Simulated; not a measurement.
Two free-standing sheets computed with an electronic-structure code: WGe2As4 (MoSi2N4-type monolayer, relaxed with r2SCAN, a = 3.664 Å); YN (honeycomb monolayer, relaxed with r2SCAN, a = 3.795 Å). These are one-electron levels of isolated sheets against the vacuum level; interface dipoles and quasiparticle corrections are left out. Computed values alone, no measurements; non-magnetic cells, some hypothetical.

| level | WGe2As4 valence top (eV) | WGe2As4 conduction bottom (eV) | YN valence top (eV) | YN conduction bottom (eV) |
| --- | --- | --- | --- | --- |
| PBE | -4.84 | -4.40 | -3.21 | -2.41 |
| r2SCAN | -5.01 | -4.51 | -3.33 | -2.19 |
| HSE06 | -5.10 | -4.43 | -3.92 | -2.10 |
| PBE0 | -5.38 | -4.14 | -4.32 | -1.77 |

**Question.** Work out the band offsets of the pair with HSE06.

**Answer.** Valence offset: -3.92 − (-5.10) = 1.18 eV, with YN on top. Conduction offset: |-4.43 − (-2.10)| = 2.33 eV, with WGe2As4 lower.

**Question.** Which type of alignment is that, and where do carriers collect?

**Answer.** Type III: the conduction bottom of WGe2As4 lies 0.51 eV below the valence top of YN, so charge would flow and shift the levels. The levels disagree: PBE type III, r2SCAN type III, HSE06 type III, PBE0 type II.

**Question.** What is the lattice mismatch?

**Answer.** (3.795 − 3.664)/3.664 = +3.6 %, so a stack forms a moiré pattern or strains both layers.

**Question.** Do the edges of YN straddle the water redox levels at pH 0, −4.44 and −5.67 eV?

**Answer.** The conduction bottom, -2.10 eV, lies 2.34 eV above H⁺/H₂, and the valence top, -3.92 eV, 1.75 eV above O₂/H₂O: no.

Where an edge lies off the special points, it is a point of the mesh or the k point where a search put PBE's edge or least direct gap, reused for the other functionals, whose own edges may lie a little apart; PBE's own value is read along its path and can be a few hundredths of an eV high.

The meshes of the hybrids are coarse, so their gaps aren't converged to the digits shown.

For some runs the program warns that the potential is rough where the density is thin, which bears on the empty states there.

Time and hardware: 12 timed runs behind this (inputs of 2 to 7 atoms) took 5.5 s to 12 min of wall time each (median 31 s), on 2 to 4 threads of AMD EPYC 7R13 (Zen 3) or Intel Xeon Platinum 8488C (Sapphire Rapids), plus one NVIDIA H100 GPU for 4 of the runs. Of these: PBE band structure (2 runs), 5.5 to 17 s each on 2 to 4 threads; PBE0 single point (2 runs), 29 s to 12 min each on 2 to 4 threads, plus one NVIDIA H100 GPU for one of the runs. Each time covers all that its run computed. The hosts were shared, so the times are rough. The program was a development build.
